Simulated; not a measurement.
## Formation energy of GaIr

```xyz
2
Lattice="3.0567 0.0000 0.0000 0.0000 3.0567 0.0000 0.0000 0.0000 3.0567" Properties=species:S:1:pos:R:3 pbc="T T T"
Ga    0.0000    0.0000    0.0000
Ir    1.5283    1.5283    1.5283
```

The cell comes from a relaxation on PAW files under the same functional, begun from a database entry that needn't be the ground state.

Level of theory: DFT with PBE, scalar-relativistic, in the program; a Γ-centred 14×14×14 k mesh, Fermi–Dirac smearing of 0.05 eV, no spin polarisation. LAPW: all electrons, basis error target 0.5 meV/atom; PAW: frozen-core files, cutoff 420 eV.

The elements are taken as Ga alpha-Ga, Ir fcc, each relaxed on PAW files under the same functional and computed by the same method as the compound; zero-point and thermal terms are left out.

Spin–orbit coupling is left out, which matters for the heavy atoms.

Problem. What is the formation energy by LAPW, and how far do the other methods lie from it?

Solution. -0.361 eV/atom; PAW -1.0 meV/atom. The compound is bound against these elements; other compounds of the system weren't compared.

Problem. Give the LAPW value for one formula unit in kJ/mol.

Solution. -0.361 eV/atom × 2 atoms × 96.485 kJ/(mol·eV) = -69.7 kJ/mol, at zero temperature and without zero-point motion.

Time and hardware: of two timed runs behind this (inputs of 2 atoms), the shorter needed 6.5 s of wall time and the longer 65 s, on one thread of Arm Neoverse V1. Launch command: `dft run input.yaml --threads 1 --pin off --max-ram 2048MiB --backend cpu --events-out ev --progress --plain --runs-dir out`. The hosts were shared with other jobs. The program was a development build.
